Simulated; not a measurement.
# C on Co(0001): change of the work function, part 3 of 4

How does C on the fcc site change the work function of Co(0001) as the layer fills?

Plane-wave DFT, PBE, built-in PAW.

So far, work function, upper face (eV): step 2 (the clean slab) 4.93; step 3 (37 atoms, coverage 0.111 ML, cell 3x3) 5.16.

## (4) Adsorbate added, k-mesh 6×6×1, coverage 0.25 ML

System of this step: C/Co(0001). The cell holds 17 atoms: 16 Co and 1 C. Its edges and angles: a = 5.020 Å, b = 5.020 Å, c = 25.519 Å, α = 90.0°, β = 90.0°, γ = 60.0°. Vacuum lies along c.

Another coverage, to see how the dipoles act on each other as their distance changes.

Contents of input.yaml:

```yaml
crystal:
  lattice:
    - [5.02, 0.0, 0.0]
    - [2.51, 4.347447527, 0.0]
    - [0.0, 0.0, 25.519378803]
  atoms:
    - { symbol: Co, position: [0.3333333333, 0.3333333333, 0.3526731614], spin: 1.82 }
    - { symbol: Co, position: [0.0, 0.0, 0.4324403852], spin: 1.76 }
    - { symbol: Co, position: [0.3333333333, 0.3333333333, 0.5125915177], spin: 1.74 }
    - { symbol: Co, position: [0.0, 0.0, 0.5888247203], spin: 1.79 }
    - { symbol: Co, position: [0.3333333333, 0.8333333333, 0.3526731614], spin: 1.82 }
    - { symbol: Co, position: [0.0, 0.5, 0.4324403852], spin: 1.76 }
    - { symbol: Co, position: [0.3333333333, 0.8333333333, 0.5125915177], spin: 1.74 }
    - { symbol: Co, position: [0.0, 0.5, 0.5888247203], spin: 1.79 }
    - { symbol: Co, position: [0.8333333333, 0.3333333333, 0.3526731614], spin: 1.82 }
    - { symbol: Co, position: [0.5, 0.0, 0.4324403852], spin: 1.76 }
    - { symbol: Co, position: [0.8333333333, 0.3333333333, 0.5125915177], spin: 1.74 }
    - { symbol: Co, position: [0.5, 0.0, 0.5888247203], spin: 1.79 }
    - { symbol: Co, position: [0.8333333333, 0.8333333333, 0.3526731614], spin: 1.82 }
    - { symbol: Co, position: [0.5, 0.5, 0.4324403852], spin: 1.76 }
    - { symbol: Co, position: [0.8333333333, 0.8333333333, 0.5125915177], spin: 1.74 }
    - { symbol: Co, position: [0.5, 0.5, 0.5888247203], spin: 1.79 }
    - { symbol: C, position: [0.1666666667, 0.1666666667, 0.6473268386] }
magnetization:
  spin_polarized: true
kpoints:
  mp_grid: { grid: [6, 6, 1] }
hamiltonian:
  xc: pbe
scf:
  occupations: { method: fermi_dirac, width: 0.1 }
  convergence: { dr2_threshold: 1.0e-08 }
efield:
  axis: 3
  dipole_correction: true
  ramp_position: 0.97
  ramp_width: 0.06
relax:
  f_tol: 0.02
  max_steps: 60
  constraints: [{ sites: [0, 1, 4, 5, 8, 9, 12, 13] }]
output:
  dos: { projected: true, e_range: [-8, 4] }
  write_potential: true
  write_density: true
  volumetric_format: npy
  elf: true
```

On the command line:

```bash
$ dft run input.yaml --threads 4 --pin off --max-ram 16384MiB --backend cpu --events-out ev --progress --plain --runs-dir out
```

Numbers of over 12 decimals in the logs are rounded to 6 here.

Log:

```text
[...]
Crystal: 17 atoms, lattice volume = 556.940 Å³
Basis set: ecut = 420 eV, 10999 PW (Γ), exchange–correlation on 72×72×360 points (8 copies of the dense FFT grid, shifted against one another)
Bands: 183, of which v1, the nominal top of the filled ones, is band 138 counted from 1 (137 counted from 0)
Symmetry: 6 space group operations
k-points: 7 of 36 (time reversal used)
[...]
Starting moments: Σ|m| = 28.44 μB on 16 of 17 sites
[...]
SCF iter   1: F=—  HF=-82254.371394 eV  |F-HF|=—  |Δ(HF+E_count)|=         —  Δρ=4.80e-2 (↑1.49e-2 ↓4.80e-2)  dr2=2.12e1  dr2_m=2.18e0  M=27.692 μB ∫|m|=28.741 μB  β_m=1.00  ethr=3.10e-3  p=-0.000 e·Å  D=-1.41e-6 V/Å  ΔV_dip=0.00 eV  dr2_dipole=9.56e-1  V_vac-E_F(+/−)=7.47/7.47 eV  ⟨swp⟩=9.0  Hψ=12706  notcnv=0  defer=152
[...]
SCF iter  18: F=-82261.292361 eV  HF=-82261.292361 eV  |F-HF|=3.78e-10  |Δ(HF+E_count)|=   1.06e-9  Δρ=4.58e-7 (↑3.44e-7 ↓4.58e-7)  dr2=2.31e-9  dr2_m=2.15e-10  M=26.293 μB ∫|m|=29.285 μB  ethr=1.12e-12  p=-0.125 e·Å  D=-4.05e-2 V/Å  ΔV_dip=1.03 eV  dr2_dipole=9.96e-13  V_vac-E_F(+/−)=6.02/4.99 eV  ⟨swp⟩=13.9  Hψ=19533  notcnv=0
SCF 1 converged in 18 iterations: F = -82261.292361 eV  dr2 = 2.31e-9
[...]
relax step   1: F+E_penalty+E_count = -82261.29236077 eV  Δ(F+E_penalty+E_count) = +0.000e0 eV  max|allowed force component| = 4.358e0 eV/Å  Δτ_max = 0.0000 Å  (18 SCF iters, accepted)
[...]
SCF iter  12: F=-82262.005424 eV  HF=-82262.005424 eV  |F-HF|=9.75e-10  |Δ(HF+E_count)|=   2.23e-8  Δρ=1.12e-6 (↑5.07e-7 ↓1.12e-6)  dr2=9.74e-9  dr2_m=1.12e-9  M=26.090 μB ∫|m|=28.882 μB  ethr=2.62e-12  p=-0.106 e·Å  D=-3.46e-2 V/Å  ΔV_dip=0.88 eV  dr2_dipole=3.26e-10  V_vac-E_F(+/−)=5.86/4.98 eV  ⟨swp⟩=12.0  Hψ=18423  notcnv=0
SCF 2 converged in 12 iterations: F = -82262.005424 eV  dr2 = 9.74e-9
relax step   2: F+E_penalty+E_count = -82262.00542436 eV  Δ(F+E_penalty+E_count) = -7.131e-1 eV  max|allowed force component| = 3.353e0 eV/Å  Δτ_max = 0.1742 Å  (12 SCF iters, accepted)
SCF iter   1: F=—  HF=-82262.394821 eV  |F-HF|=—  |Δ(HF+E_count)|=         —  Δρ=6.13e-3 (↑6.13e-3 ↓4.80e-3)  dr2=4.32e-1  dr2_m=9.79e-2  M=25.774 μB ∫|m|=28.502 μB  β_m=1.00  ethr=6.33e-4  p=-0.106 e·Å  D=-3.46e-2 V/Å  ΔV_dip=0.88 eV  dr2_dipole=1.04e-1  V_vac-E_F(+/−)=5.83/4.95 eV  ⟨swp⟩=4.9  Hψ=6993  notcnv=0  defer=257
[...]
SCF iter  14: F=-82262.538971 eV  HF=-82262.538971 eV  |F-HF|=1.19e-9  |Δ(HF+E_count)|=   1.02e-8  Δρ=7.15e-7 (↑2.40e-7 ↓7.15e-7)  dr2=8.43e-9  dr2_m=4.41e-10  M=25.729 μB ∫|m|=28.361 μB  ethr=2.57e-12  p=-0.075 e·Å  D=-2.45e-2 V/Å  ΔV_dip=0.62 eV  dr2_dipole=1.27e-9  V_vac-E_F(+/−)=5.60/4.98 eV  ⟨swp⟩=12.3  Hψ=17178  notcnv=0
SCF 3 converged in 14 iterations: F = -82262.538971 eV  dr2 = 8.43e-9
relax step   3: F+E_penalty+E_count = -82262.53897076 eV  Δ(F+E_penalty+E_count) = -5.335e-1 eV  max|allowed force component| = 3.700e-1 eV/Å  Δτ_max = 0.1949 Å  (14 SCF iters, accepted)
[...]
relax step   4: F+E_penalty+E_count = -82262.57271471 eV  Δ(F+E_penalty+E_count) = -3.374e-2 eV  max|allowed force component| = 2.097e-1 eV/Å  Δτ_max = 0.0512 Å  (16 SCF iters, accepted)
[...]
relax step   5: F+E_penalty+E_count = -82262.57949132 eV  Δ(F+E_penalty+E_count) = -6.777e-3 eV  max|allowed force component| = 4.898e-2 eV/Å  Δτ_max = 0.0208 Å  (12 SCF iters, accepted)
SCF iter   1: F=—  HF=-82262.580215 eV  |F-HF|=—  |Δ(HF+E_count)|=         —  Δρ=4.12e-4 (↑4.12e-4 ↓3.49e-4)  dr2=2.09e-3  dr2_m=5.24e-4  M=25.622 μB ∫|m|=28.223 μB  β_m=1.00  ethr=4.23e-6  p=-0.069 e·Å  D=-2.26e-2 V/Å  ΔV_dip=0.58 eV  dr2_dipole=5.19e-4  V_vac-E_F(+/−)=5.55/4.97 eV  ⟨swp⟩=2.8  Hψ=4892  notcnv=0  defer=231
[...]
SCF iter  11: F=-82262.579842 eV  HF=-82262.579842 eV  |F-HF|=1.21e-9  |Δ(HF+E_count)|=  8.88e-10  Δρ=9.07e-7 (↑2.22e-7 ↓9.07e-7)  dr2=6.57e-9  dr2_m=7.50e-10  M=25.618 μB ∫|m|=28.217 μB  ethr=2.43e-12  p=-0.069 e·Å  D=-2.24e-2 V/Å  ΔV_dip=0.57 eV  dr2_dipole=2.77e-10  V_vac-E_F(+/−)=5.55/4.97 eV  ⟨swp⟩=9.8  Hψ=16626  notcnv=0
SCF 6 converged in 11 iterations: F = -82262.579842 eV  dr2 = 6.57e-9
relax step   6: F+E_penalty+E_count = -82262.57984170 eV  Δ(F+E_penalty+E_count) = -3.504e-4 eV  max|allowed force component| = 2.821e-3 eV/Å  Δτ_max = 0.0066 Å  (11 SCF iters, accepted)
[...]
SCF converged after 11 iterations
Magnetization: 25.6179 μB (150.8090 up, 125.1910 down)
Absolute magnetization: 28.2246 μB (∫|ρ↑−ρ↓|, with the PAW one-centre terms)
[...]
Per-site moments (μB) at R_I (Å): [(1.831553, 1.030734), (1.750944, 1.011939), (1.773943, 0.995189), (1.069738, 0.736216), (1.831553, 1.030734), (1.750944, 1.011939), (1.773943, 0.995189), (1.069738, 0.736216), (1.831553, 1.030734), (1.750944, 1.011939), (1.773943, 0.995189), (1.069738, 0.736216), (1.834908, 1.030734), (1.770636, 1.028932), (1.676655, 1.011939), (1.908376, 0.995189), (-0.104957, 0.736216)]
Free energy (F): -82262.579842 eV
[...]
Internal energy: -82261.967200 eV  (E = F + TS)
E sigma→0 (E₀):  -82262.273521 eV
Entropy (-TS):   -0.612642 eV (-36.038 meV/atom)
Fermi energy:    2.468500 eV
Dipole field:    D = -0.022444 V/Å  (p = -0.069079 e·Å, saw-weighted, corrected)
Work function:   Φ+ = 5.5476 eV   Φ− = 4.9748 eV
[...]
--- Forces (eV/Å), atoms counted from 1 ---
  atom   1  Co     0.00714027     0.00412243     0.41190613
  atom   2  Co     0.02394117     0.01382244    -0.44932863
  atom   3  Co     0.00000513     0.00000296    -0.00123878
  atom   4  Co     0.00010799     0.00006235    -0.00042935
  atom   5  Co     0.00000000    -0.00824487     0.41190613
  atom   6  Co    -0.00000000    -0.02764488    -0.44932863
  atom   7  Co    -0.00000000    -0.00000592    -0.00123878
  atom   8  Co     0.00000000    -0.00012470    -0.00042935
  atom   9  Co    -0.00714027     0.00412243     0.41190613
  atom  10  Co    -0.02394117     0.01382244    -0.44932863
  atom  11  Co    -0.00000513     0.00000296    -0.00123878
  atom  12  Co    -0.00010799     0.00006235    -0.00042935
  atom  13  Co     0.00000000     0.00000000     0.44676758
  atom  14  Co    -0.00000000     0.00000000    -0.33261393
  atom  15  Co     0.00000000    -0.00000000    -0.00120284
  atom  16  Co     0.00000000    -0.00000000     0.00282095
  atom  17  C      0.00000000     0.00000000     0.00153772
  max |Σ_I F_I| component: 3.76e-5 eV/Å
--- Band table (eV; the first three rows and the last of 14) ---
  k-point 0 ↑: bands = [... 134 lower, 1.5380, 1.5456, 1.6637, 1.6768, 1.6768, 1.7536, 1.7620, 1.7620, ... 41 higher]
  k-point 1 ↑: bands = [... 134 lower, 1.4588, 1.5060, 1.5131, 1.5188, 1.5546, 1.5681, 1.6039, 1.6557, ... 41 higher]
  k-point 2 ↑: bands = [... 134 lower, 1.2346, 1.2450, 1.3045, 1.3285, 1.3515, 1.3998, 1.4435, 1.4473, ... 41 higher]
  k-point 6 ↓: bands = [... 134 lower, 2.9775, 3.0824, 3.1353, 3.1514, 3.1955, 3.2118, 3.2164, 3.2528, ... 41 higher]
--- Relaxed structure (6 steps of the walk, 6 accepted, 0 SCFs on fresh bases) ---
  F+E_penalty+E_count = -82262.57984170 eV   max|allowed force component| = 2.821e-3 eV/Å
  atoms:
    - { symbol: Co, position: [0.333333, 0.333333, 0.352673] }
    - { symbol: Co, position: [2.6667121670171407e-17, 2.66671216701714e-17, 0.432440] }
    - { symbol: Co, position: [0.333174, 0.333174, 0.511959] }
    - { symbol: Co, position: [-0.00394712, -0.00394712, 0.590895] }
    - { symbol: Co, position: [0.333333, 0.833333, 0.352673] }
    - { symbol: Co, position: [5.551115123125783e-17, 0.5, 0.432440] }
    - { symbol: Co, position: [0.333174, 0.833652, 0.511959] }
    - { symbol: Co, position: [-0.00394712, 0.507894, 0.590895] }
    - { symbol: Co, position: [0.833333, 0.333333, 0.352673] }
    - { symbol: Co, position: [0.5, 2.66671216701714e-17, 0.432440] }
    - { symbol: Co, position: [0.833652, 0.333174, 0.511959] }
    - { symbol: Co, position: [0.507894, -0.00394712, 0.590895] }
    - { symbol: Co, position: [0.833333, 0.833333, 0.352673] }
    - { symbol: Co, position: [0.500000, 0.5, 0.432440] }
    - { symbol: Co, position: [0.833333, 0.833333, 0.510006] }
    - { symbol: Co, position: [0.500000, 0.5, 0.587502] }
    - { symbol: C, position: [0.166667, 0.166667, 0.629780] }
```

It took 8.9 min on 4 threads of Arm Neoverse V1, shared host; peak memory 3 GiB; 34 min of CPU time.

The steps of the relaxation:

| step | energy less that of the first step (eV) | largest force component (eV/Å) |
| --- | --- | --- |
| 1 | 0.0000 | 4.3584 |
| 2 | -0.7131 | 3.3531 |
| 3 | -1.2466 | 0.3700 |
| 4 | -1.2804 | 0.2097 |
| 5 | -1.2871 | 0.0490 |
| 6 | -1.2875 | 0.0028 |

Forces are held to the 6 operations that the run works with; a distortion that breaks them can't arise in this run.

The atoms that moved most (Å):

| atom | dx | dy | dz | length |
| --- | --- | --- | --- | --- |
| C17 | 0.000 | 0.000 | -0.448 | 0.448 |
| Co15 | 0.000 | 0.000 | -0.066 | 0.066 |
| Co12 | 0.030 | -0.017 | 0.053 | 0.063 |
| Co4 | -0.030 | -0.017 | 0.053 | 0.063 |
| Co8 | 0.000 | 0.034 | 0.053 | 0.063 |
| Co16 | 0.000 | 0.000 | -0.034 | 0.034 |
| Co11 | 0.001 | -0.001 | -0.016 | 0.016 |
| Co7 | 0.000 | 0.001 | -0.016 | 0.016 |

Final coordinates:

```
Co C
1.0
     5.02000    0.00000    0.00000
     2.51000    4.34745    0.00000
     0.00000    0.00000   25.51938
Co C
16 1
Direct
  0.33333 0.33333 0.35267
  0.00000 0.00000 0.43244
  0.33317 0.33317 0.51196
  0.99605 0.99605 0.59090
  0.33333 0.83333 0.35267
  0.00000 0.50000 0.43244
  0.33317 0.83365 0.51196
  0.99605 0.50789 0.59090
  0.83333 0.33333 0.35267
  0.50000 0.00000 0.43244
  0.83365 0.33317 0.51196
  0.50789 0.99605 0.59090
  0.83333 0.83333 0.35267
  0.50000 0.50000 0.43244
  0.83333 0.83333 0.51001
  0.50000 0.50000 0.58750
  0.16667 0.16667 0.62978
```

Numbers from this step:

| Property | Result |
| --- | --- |
| energy at zero smearing | -82262.2735 eV |
| total moment | 25.62 μB |
| work function, upper face | 5.548 eV |
| work function, lower face | 4.975 eV |
| dipole along the normal | -0.06908 e·Å |
| step between the vacuum levels | 0.5728 eV |

The density of states has structure finer than the step of the table below, so its rows give means over 0.25 eV, whole bins alone (the curve runs from -8 to 1.98 eV). Peaks (eV: height): total -2.590: 60.7, -2.530: 51.7, -2.260: 54.9, -1.200: 50.1, -1.140: 57.6, -0.870: 63.5, -0.750: 49.0; up -3.940: 39.2, -2.590: 52.6, -2.410: 36.1, -2.230: 37.4, -1.860: 39.0, -1.140: 36.8, -0.840: 37.5; down -2.260: 34.0, -0.870: 38.5, -0.390: 34.9, -0.060: 29.6, 0.330: 28.8, 0.900: 28.2, 1.050: 40.4.

Density of states against energy, zero at the Fermi level; means over each step; values in states/eV a cell:

| energy (eV) | total | up | down |
| --- | --- | --- | --- |
| -7.75 | 1.01 | 0.511 | 0.499 |
| -7.50 | 0.967 | 0.493 | 0.474 |
| -7.25 | 1.05 | 0.540 | 0.511 |
| -7.00 | 1.51 | 0.823 | 0.685 |
| -6.75 | 2.17 | 1.08 | 1.09 |
| -6.50 | 1.78 | 0.973 | 0.806 |
| -6.25 | 2.94 | 1.60 | 1.34 |
| -6.00 | 2.95 | 1.20 | 1.75 |
| -5.75 | 2.85 | 1.96 | 0.883 |
| -5.50 | 2.56 | 1.18 | 1.38 |
| -5.25 | 6.94 | 6.19 | 0.747 |
| -5.00 | 8.88 | 5.78 | 3.10 |
| -4.75 | 12.7 | 9.83 | 2.86 |
| -4.50 | 15.5 | 12.1 | 3.36 |
| -4.25 | 19.2 | 13.5 | 5.71 |
| -4.00 | 18.7 | 13.1 | 5.52 |
| -3.75 | 23.2 | 15.3 | 7.93 |
| -3.50 | 20.1 | 14.0 | 6.16 |
| -3.25 | 23.3 | 13.7 | 9.59 |
| -3.00 | 24.4 | 16.4 | 7.97 |
| -2.75 | 34.8 | 20.5 | 14.3 |
| -2.50 | 41.6 | 31.8 | 9.80 |
| -2.25 | 41.9 | 24.3 | 17.7 |
| -2.00 | 26.3 | 17.9 | 8.37 |
| -1.75 | 26.5 | 18.1 | 8.43 |
| -1.50 | 37.5 | 19.5 | 18.0 |
| -1.25 | 42.5 | 24.7 | 17.8 |
| -1.00 | 47.4 | 26.2 | 21.2 |
| -0.75 | 41.9 | 20.2 | 21.7 |
| -0.50 | 24.9 | 5.02 | 19.9 |
| -0.25 | 15.0 | 3.05 | 12.0 |
| 0.00 | 17.2 | 3.39 | 13.8 |
| 0.25 | 19.5 | 2.67 | 16.8 |
| 0.50 | 18.3 | 2.62 | 15.6 |
| 0.75 | 24.2 | 3.65 | 20.6 |
| 1.00 | 30.2 | 3.54 | 26.7 |
| 1.25 | 14.8 | 3.95 | 10.9 |
| 1.50 | 6.71 | 1.16 | 5.55 |
| 1.75 | 5.99 | 1.23 | 4.76 |

Projected DOS per atom over height of the atomic layer and energy from the Fermi level. Layers: Co4 Co4 Co4 Co4 C from below.

Ten even steps from '0' (0.01 states/eV) to '9' (3.18 states/eV), each cell a mean:
```
00012
23212
55542
32341
32231
44441
99980
86670
64451
86670
66661
34431
34443
23323
13323
11111
00000
00000
00000
00000
00000
00000
```
Columns: height of the atomic layer (Å) from 9 to 16.1 (not evenly spaced); rows upwards: energy from the Fermi level (eV) from -7.96 to 1.95.

Projected DOS per atom, spin up over height of the atomic layer and energy from the Fermi level. Layers: Co4 Co4 Co4 Co4 C from below.

Ten even steps from '_' (0.01 states/eV) to '@' (1.90 states/eV), each cell a mean:
```
________..
________::
________::
________::
________..
....::::..
##@@%%%%__
%%**++**__
##====++__
@@##**##__
%%**##**__
--======..
++==++==::
--====::::
::====----
..::::::..
__________
__________
__________
__________
__________
__________
```
Columns: height of the atomic layer (Å) from 9 to 16.1 (not evenly spaced); rows upwards: energy from the Fermi level (eV) from -7.96 to 1.95.

Projected DOS per atom, spin down over height of the atomic layer and energy from the Fermi level. Layers: Co4 Co4 Co4 Co4 C from below.

Ten even steps from '0' (0.01 states/eV) to '9' (1.82 states/eV), each cell a mean:
```
11112
34321
89861
64560
53450
65450
96660
54560
22230
44440
23442
23321
12223
01124
00012
00001
00000
00000
00000
00000
00000
00000
```
Columns: height of the atomic layer (Å) from 9 to 16.1 (not evenly spaced); rows upwards: energy from the Fermi level (eV) from -7.96 to 1.95.

Site moment by atom:

| atom | site moment (μB) |
| --- | --- |
| Co1 | 1.83 |
| Co2 | 1.75 |
| Co3 | 1.77 |
| Co4 | 1.07 |
| Co5 | 1.83 |
| Co6 | 1.75 |
| Co7 | 1.77 |
| Co8 | 1.07 |
| Co9 | 1.83 |
| Co10 | 1.75 |
| Co11 | 1.77 |
| Co12 | 1.07 |
| Co13 | 1.83 |
| Co14 | 1.77 |
| Co15 | 1.68 |
| Co16 | 1.91 |
| C17 | -0.10 |

Spin density in the ca plane at fractional y = 0.000, with atoms of Co within 0.2 Å of it.

Ten even steps from '0' (0.0 e/Å³) to '9' (5.2 e/Å³), each cell a mean:
```
00000000035100000000241000000000000000000000
00000000000000000000000000000000000000000000
00000000000000000000000000000000000000000000
00000000000000000000000000000000000000000000
00000000000000000000000000000000000000000000
00000000035100000000241000000000000000000000
00000000069200000000451000000000000000000000
00000000011000000000000000000000000000000000
00000000000000000000000000000000000000000000
00000000000000000000000000000000000000000000
00000000000000000000000000000000000000000000
00000000011000000000000000000000000000000000
00000000069200000000451000000000000000000000
```
Columns run along c (16.0 Å, from fractional 0.30 to 0.92 of the cell), rows up along a (5.0 Å). Atoms in or near the plane, at fractional coordinates: Co at (0.43, 0.00), Co at (0.59, 0.00), Co at (0.43, 0.50), Co at (0.59, 0.51).

Valence density in the ca plane at fractional y = 0.000, with atoms of Co within 0.2 Å of it. It is the smooth field of the valence electrons, not physical close to the nuclei.

Ten steps, logarithmic in the rise over the least value, from '0' (0 e/Å³) to '9' (40 e/Å³), each cell a mean:
```
00011111478621111114896200000000000000000000
00011111234211111112443100000000000000000000
00123211111111232111111000000000000000000000
00123211111111232111111000000000000000000000
00011111234211111112443100000000000000000000
00011111478621111114896200000000000000000000
00001111599721111114897200000000000000000000
00011111356411111112564210000000000000000000
00012211122111122111122211000000000000000000
00123211111111232111112221000000000000000000
00012211122111122111122211000000000000000000
00011111356411111112564210000000000000000000
00001111599721111114897200000000000000000000
```
Columns run along c (16.0 Å, from fractional 0.30 to 0.92 of the cell), rows up along a (5.0 Å). Atoms in or near the plane, at fractional coordinates: Co at (0.43, 0.00), Co at (0.59, 0.00), Co at (0.43, 0.50), Co at (0.59, 0.51).

ELF of down spins in the ca plane at fractional y = 0.000, with atoms of Co within 0.2 Å of it. It is the smooth field of the valence electrons, not physical close to the nuclei.

Ten even steps from '0' (0.00) to '9' (0.96), each cell a mean:
```
34543342379513333423895101100000000000000000
23221123123123211221232111000000000000000000
11112113322232111133223321000000000000000000
11112113322232111133223321000000000000000000
23221123123123211221232111000000000000000000
34543342379513333423895101100000000000000000
45554442399613444423996123210000000000000000
34432232256313322332453356531000000000000000
22111123211132111132113688642000000000000000
11112113333332121123236788752100000000000000
22111123211132111132113688642000000000000000
34432232256313322332453356531000000000000000
45554442399613444423996123210000000000000000
```
Columns run along c (16.0 Å, from fractional 0.30 to 0.92 of the cell), rows up along a (5.0 Å). Atoms in or near the plane, at fractional coordinates: Co at (0.43, 0.00), Co at (0.59, 0.00), Co at (0.43, 0.50), Co at (0.59, 0.51).

The relaxation took 6 steps and lowered the energy by 1.3 eV; the largest force on the free atoms ends at 0.0028 eV/Å.

By hand: a sheet of dipoles makes a step −p/(ε₀A) in the electron's potential. With e/ε₀ = 180.95 V·Å, p = -0.06908 e·Å and A = 21.82 Å², that is −180.95 × (-0.06908) / 21.82 = +0.573 eV, and the two vacuum levels of the run differ by +0.573 eV.

The covered face has 5.55 eV, +0.62 eV against the clean one; the bare back face has moved by -0.01 eV, a measure of how thin the slab is.

(Continued in part 4 of 4.)

[Logs are printed without paths, hosts, clocks, repeated set-up lines and the standing remarks that a program may print on its own settings, such as how far it seeks lower states.]

[Hosts, paths, dates, database ids (printed as entryN), source tags and the programs' standing remarks are cut or masked in the printed files.]

[Maps of the electrostatic potential energy from the program leave out the sawtooth potential of an applied field or a dipole correction, so their vacuum need not be flat; planar profiles and work functions include it.]
